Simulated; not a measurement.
Theory: DFT PBE, scalar-relativistic, plane waves, PAW. All cells share a 420 eV cutoff and Γ-centred k meshes spaced at most about 0.3 Å⁻¹ (about 0.25 or finer for metals, 2π included). No spin polarisation.

All energies are static (0 K, no zero-point motion).

Problem. Which of these relaxed structures of SnGe2N2 is the lowest in energy?
A.

```cif
data_structure
_symmetry_space_group_name_H-M 'P-6m2'
_symmetry_Int_Tables_number 187
_cell_length_a 3.0954
_cell_length_b 3.0954
_cell_length_c 13.0366
_cell_angle_alpha 90.000
_cell_angle_beta 90.000
_cell_angle_gamma 120.000
_cell_volume 108.18
loop_
_atom_site_label
_atom_site_type_symbol
_atom_site_symmetry_multiplicity
_atom_site_Wyckoff_symbol
_atom_site_fract_x
_atom_site_fract_y
_atom_site_fract_z
_atom_site_occupancy
Sn1 Sn 1 a 0.00000 0.00000 0.00000 1
Ge1 Ge 2 h 0.33333 0.66667 0.59825 1
N1 N 2 i 0.66667 0.33333 0.64793 1
```

B.

```cif
data_structure
_symmetry_space_group_name_H-M 'R-3m:H'
_symmetry_Int_Tables_number 166
_cell_length_a 3.1023
_cell_length_b 3.1023
_cell_length_c 26.9254
_cell_angle_alpha 90.000
_cell_angle_beta 90.000
_cell_angle_gamma 120.000
_cell_volume 224.41
loop_
_atom_site_label
_atom_site_type_symbol
_atom_site_symmetry_multiplicity
_atom_site_Wyckoff_symbol
_atom_site_fract_x
_atom_site_fract_y
_atom_site_fract_z
_atom_site_occupancy
Sn1 Sn 3 a 0.00000 0.00000 0.00000 1
Ge1 Ge 6 c 0.33333 0.66667 0.87741 1
N1 N 6 c 0.66667 0.33333 0.90881 1
```

C.

```cif
data_structure
_symmetry_space_group_name_H-M 'P-4m2'
_symmetry_Int_Tables_number 115
_cell_length_a 3.7851
_cell_length_b 3.7851
_cell_length_c 6.2061
_cell_angle_alpha 90.000
_cell_angle_beta 90.000
_cell_angle_gamma 90.000
_cell_volume 88.91
loop_
_atom_site_label
_atom_site_type_symbol
_atom_site_symmetry_multiplicity
_atom_site_Wyckoff_symbol
_atom_site_fract_x
_atom_site_fract_y
_atom_site_fract_z
_atom_site_occupancy
Sn1 Sn 1 b 0.50000 0.50000 0.00000 1
Ge1 Ge 2 g 0.00000 0.50000 0.38159 1
N1 N 1 d 0.00000 0.00000 0.50000 1
N2 N 1 c 0.50000 0.50000 0.50000 1
```

D.

```cif
data_structure
_symmetry_space_group_name_H-M 'R-3m:H'
_symmetry_Int_Tables_number 166
_cell_length_a 3.6551
_cell_length_b 3.6551
_cell_length_c 20.7587
_cell_angle_alpha 90.000
_cell_angle_beta 90.000
_cell_angle_gamma 120.000
_cell_volume 240.18
loop_
_atom_site_label
_atom_site_type_symbol
_atom_site_symmetry_multiplicity
_atom_site_Wyckoff_symbol
_atom_site_fract_x
_atom_site_fract_y
_atom_site_fract_z
_atom_site_occupancy
Sn1 Sn 3 b 0.33333 0.66667 0.16667 1
Ge1 Ge 6 c 0.00000 0.00000 0.30720 1
N1 N 6 c 0.00000 0.00000 0.21585 1
```

Solution. A. The next of these, B, lies 71 meV/atom higher. Forms: A P-6m2; B R-3m; D R-3m; C P-4m2. A holds Ge–Ge pairs (shortest 2.56 Å); D holds Ge–Ge nets (shortest 2.37 Å) (bonds between like non-metal atoms; other contacts aren't counted). All come from invented guesses. Even the lowest of the cells shown lies +0.25 eV/atom against the elements.

Weakly bound directions are ill-defined at this level, which has no dispersion term (P-6m2, R-3m at 15.0 Å³/atom), and this can change margins and order among such cells. Cells relaxed within their symmetry can be saddle points. Some candidate types were left out of the draw beforehand, so a known form may be missing.
